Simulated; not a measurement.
The elements of this relaxed trial crystal are hidden behind letters.

```
lattice vectors (Å)
   3.5181    0.0000    0.0000
   0.0000    4.7845    0.0000
   0.0000    0.0000    4.9371
fractional positions
X 0.5000 0.0000 0.4422
X 0.0000 0.5000 0.3735
X 0.5000 0.5000 0.8983
Z 0.0000 0.0000 0.9660
```

These are results of DFT PBE, scalar-relativistic, plane waves, PAW, not measurements. Cutoff 420 eV, Γ-centred 10×8×8 mesh (4-atom cell), Gaussian smearing of 0.10 eV, no spin polarisation.

- Space group: Pmm2 (No. 25)
- Conventional cell: a = 3.518 Å, b = 4.785 Å, c = 4.937 Å
- Volume per atom: 20.78 Å³
- Density: 9.14 g/cm³
- Energy over the elements: +0.19 eV/atom
- Gap on the 10×8×8 mesh of the 4-atom cell: 0 eV (a metal)

Energies are uncorrected and count from the elements' standard states at the same level.

Task: X is a d-block element of period 5 and Z is a d-block element of period 6. Which elements are they?

Result: X = Zr, Z = W, so the formula is Zr3W. Density times volume gives a mean mass of 9.14 × 20.78/1.6605 = 114.4 u per atom, and this set has 114.4 u. Zr on its first site is surrounded by 2 W at 2.94 Å, 4 Zr at 2.99 Å, 2 W at 3.13 Å, 2 Zr at 3.29 Å and 4 Zr at 3.52–3.60 Å; Zr on its second site has 8 Zr at 2.93–3.13 Å, 2 W at 3.13 Å, 2 Zr at 3.52 Å and 2 W at 3.78 Å; around W lie 10 Zr at 2.94–3.13 Å, 2 W at 3.52 Å and 2 Zr at 3.78 Å; 1 more site not described. Other sets within the hints have nearly the same mass, so mass alone doesn't settle it; this one was computed.

These runs have no spin–orbit coupling, which can matter for W. Symmetry constrained the relaxation, so the result can be a saddle point. Another cell of the same search, in Cmcm, lies 39 meV/atom lower, so this cell isn't the stable form at this level.

Wall times, where recorded: PBE single point (4 atoms), 69 s; PBE cell relaxation (3 runs, 4 to 8 atoms), 3.2 to 11 min each. They ran on one thread of Intel Xeon at 2.5 GHz (Skylake/Cascade Lake). Launch command: `dft run input.yaml --threads 1 --pin off --max-ram 2560MiB --backend cpu --events-out ev --progress --plain --runs-dir out`. This isn't a like-for-like benchmark. The hosts were shared with other jobs. The program was a development build.
